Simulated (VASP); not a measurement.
**MgSe: single point with r2SCAN**

The system is MgSe.

```xyz
2
Lattice="0.0000 2.7363 2.6375 2.7363 0.0000 2.6375 2.7363 2.7363 0.0000" Properties=species:S:1:pos:R:3 pbc="T T T"
Mg    0.0000    0.0000    0.0000
Se    2.7363    2.7363    2.6375
```

The cell was built by a generator and needn't be a form met in nature.

The cell isn't the ideal one: uniaxial_z strain -3.6%.

```yaml
Program: VASP 6.6.1
Task: single point
Functional: r2SCAN
Potentials_or_basis: VASP PAW PBE potentials, release 64 (Mg, Se)
Cutoff: 520 eV
k_mesh: 8 × 8 × 8
Occupations: gaussian, width 0.01 eV
Spin: no spin polarisation
```

```json
{"Pressure": "2.5 GPa", "Band gap on the k mesh": "2.33 eV, indirect (least direct gap 3.62 eV)"}
```

Stress tensor (GPa, compression positive):
```
1.15 0.00 0.00
0.00 1.15 0.00
0.00 0.00 5.24
```

Levels at points of the mesh, in eV from the valence-band top:
```csv
k point,band 1,band 2,band 3,band 4,band 5,band 6,band 7,band 8
"(0.00, 0.00, 0.00)",-13.60,-0.20,0.00,0.00,3.62,7.84,7.84,8.21
"(0.50, 0.00, 0.00)",-12.38,-5.18,-0.77,-0.65,4.47,6.48,6.92,9.82
"(0.50, 0.50, 0.00)",-11.93,-4.51,-2.07,-2.07,2.33,4.30,13.28,13.34
"(0.50, 0.00, 0.50)",-12.07,-4.54,-2.06,-1.71,2.52,4.44,12.92,12.98
```

Run time: 2.4 min on 1 thread of Intel(R) Xeon(R) Platinum 8375C CPU @ 2.90GHz (Ice Lake) (shared host), peak memory 0.18 GiB.

Caveat: the PAW data sets were made with another functional, which shifts forces and pressure a little. A k mesh can miss the band edges.
